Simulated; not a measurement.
**GdSe (rocksalt): zero-pressure volume and bulk modulus with revPBE**

One table from this session's results is given with a row withheld; the runs are named, their logs left out.

Program: an electronic-structure code. Level of theory: DFT revPBE with U = 6 eV on Gd 4f, scalar-relativistic, plane waves, PAW. These are calculated values, not measurements.

1 further run of the same task is left out (set aside as unsound or not needed).

## The starting structure

The structure is cubic, space group Fm-3m (No. 225). The conventional cell has a = 5.771 Å, b = 5.771 Å, c = 5.771 Å, α = 90.00°, β = 90.00°, γ = 90.00°. Around Gd (site symmetry m-3m) lie 6 Se at 2.89 Å. Se (site symmetry m-3m) is surrounded by 6 Gd at 2.89 Å.

Coordinates:

```xyz
2
Lattice="0.0000 2.8855 2.8855 2.8855 0.0000 2.8855 2.8855 2.8855 0.0000" Properties=species:S:1:pos:R:3 pbc="T T T"
Gd    2.8855    2.8855    2.8855
Se    0.0000    0.0000    0.0000
```

An earlier run on this cell at PBE+U (U_eff = 6 eV on Gd 4f) gave 3.14 GPa at 24.025 Å³/atom (8×8×8 mesh), a metal on this mesh, moments in the atoms' spheres Gd 7.09 μB. The cell is compressed at this level.

Set-up of the first run:

The input, input.yaml:

```yaml
crystal:
  lattice:
    - [0.0, 2.8855003553, 2.8855003553]
    - [2.8855003553, 0.0, 2.8855003553]
    - [2.8855003553, 2.8855003553, 0.0]
  atoms:
    - { symbol: Gd, position: [0.5, 0.5, 0.5], spin: 7.8 }
    - { symbol: Se, position: [0.0, 0.0, 0.0] }
basis:
  ecutwfc: 420
  ecutrho_ratio: 4
kpoints:
  mp_grid: { grid: [8, 8, 8] }
hamiltonian:
  xc: revpbe
  hubbard: { sites: [{ species: Gd, l: f, u_eff: 6.0 }] }
scf:
  occupations: { method: gaussian, width: 0.05 }
  lower_state_search: "off"
output:
  forces: true
  stress: true
  eigenvalues: true
  populations: true
  hubbard: { sites: [{ species: Gd, l: f }] }
magnetization:
  spin_polarized: true
checkpoint:
  read: start.run
  write: ck
  compress: false
  write_wavefunctions: false
  write_every: 100000
```

start.run holds the state of a PBE+U run on this cell.

On the command line:

```bash
> dft run input.yaml --threads 4 --pin off --max-ram 6144MiB --backend cpu --events-out ev --progress --plain --runs-dir out
```

Steps of the session up to this table: At the given cell; Stepping to 24.787 Å³/atom; Stepping to 25.469 Å³/atom; Volume × 0.98 of the new zero; Volume × 1.02 of the new zero; Volume × 0.96 of the new zero; Volume × 1.04 of the new zero.

One table of the session follows, with a row left open; its other results are not shown here.

It belongs to the step «Energy and pressure against volume». 

```
volume (Å³/atom)  energy (meV/atom)  pressure (GPa)
          24.450               9.68            3.20
          24.960               2.29            1.50
          25.469               0.00           -0.01
          25.978                  ?               ?
          26.488               8.66           -2.45
```

**Question.** Estimate the row for volume (Å³/atom) = 25.978.

Worked estimate for «energy (meV/atom)». A straight line through the neighbours (25.469, 0.00) and (26.488, 8.66) gives 0.00 + (8.66 − 0.00) × (25.978 − 25.469) / (26.488 − 25.469) = 4.33; a parabola fitted to 3 rows on both sides gives 2.12.

The run gave: energy (meV/atom): 2.31; pressure (GPa): -1.35. In «energy (meV/atom)» the line misses by +2.02 and the parabola by -0.19.

Caveats from the session: Warnings in the runs' records: filled band counts differ across k points, stability check not made.

Wall time of the runs with 2 atoms in the input, where recorded: PBE+U single point, 1.7 s; revPBE+U single point (7 runs), 1.6 to 2.6 s each. They ran on 4 threads of Arm Neoverse V2. Each time covers all that its run computed. The hosts were shared, so the times are rough. The program was a development build.
